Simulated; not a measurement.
Here is an unrelaxed guess for VMo2S6.

```
V Mo S
1.0
     4.12816    0.00000    0.00000
    -2.06408    3.57509    0.00000
     0.00000    0.00000   12.97536
V Mo S
1 2 6
Direct
  0.00000 0.00000 0.00000
  0.66667 0.33333 0.00000
  0.33333 0.66667 0.00000
  0.00000 0.33333 0.08949
  0.66667 0.66667 0.08949
  0.33333 0.00000 0.08949
  0.00000 0.33333 0.91051
  0.66667 0.66667 0.91051
  0.33333 0.00000 0.91051
```

All numbers below come from DFT PBE, scalar-relativistic, plane waves, PAW. Cutoff 420 eV; k points 6×6×2 on the computed 9-atom cell (Γ-centred); Gaussian smearing, width 0.10 eV; collinear spin from starting moments -2.0 1.0 -1.0 0.0 0.0 0.0 0.0 0.0 0.0 μB.

The zero of energy is the elements' standard structures at the same level; no fitted shifts are applied.

Question: Estimate its pressure, forces and energy as it stands.

Answer: The pressure is 222.7 GPa (the mean over three directions, positive in compression), the largest force is 38.98 eV/Å, and the energy is +9.16 eV/atom against the elements. The shortest distance is 1.80 Å, so close that the PAW spheres overlap strongly and these values are rough.

Question: Is it a good guess?

Answer: A poor one: relaxing gains about 10.0 eV/atom (the start's value is from the coarse mesh, so the gain is rough) in 34 ionic steps and ends at −0.87 eV/atom on the finer mesh. The symmetry stays P-62m (No. 189). The volume per atom grows by 1.1 %, from 21.3 to 21.5 Å³. The shortest distance goes from 1.80 Å (Mo–S and V–S) to 2.36 Å (V–S). The ratio c/a of the conventional cell changes by a factor of 0.42. Conventional cell: a = 5.532 Å, c = 7.301 Å. V is surrounded by 6 S at 2.36 Å and 6 Mo at 3.19 Å; Mo is surrounded by 6 S at 2.41 Å, 3 V at 3.19 Å and 3 Mo at 3.19 Å; S is surrounded by 1 V at 2.36 Å and 2 Mo at 2.41 Å.

The last run used a 12×12×6 mesh (in the run's order of axes) for its 9-atom cell and Gaussian smearing of 0.10 eV. Weakly bound directions are ill-defined at this level, which has no dispersion term. An odd number of electrons in the primitive cell allows no gap without spin; a larger cell or a magnetic state could open one. No Hubbard U is applied to the 3d shell of V. The reference form of S is held partly by dispersion forces, which this level lacks. Trial moments died out on the coarse mesh, so the last step has no spin; another magnetic start might hold. The relaxation can't lower the symmetry of the start, and the grade says only how near the guess is to its own end. A structure relaxed within its symmetry needn't be a true minimum.

Wall-clock times with 9 atoms in the input, where recorded: PBE single point, 30 s; PBE cell relaxation (3 runs), 16 s to 9.3 min each. They ran on one thread of Intel Xeon 6975P-C (Granite Rapids). Launch command: `dft run input.yaml --threads 1 --pin off --max-ram 2560MiB --backend cpu --events-out ev --progress --plain --runs-dir out`. This isn't a like-for-like benchmark. The hosts were shared, so the times are rough. The program was a development build.
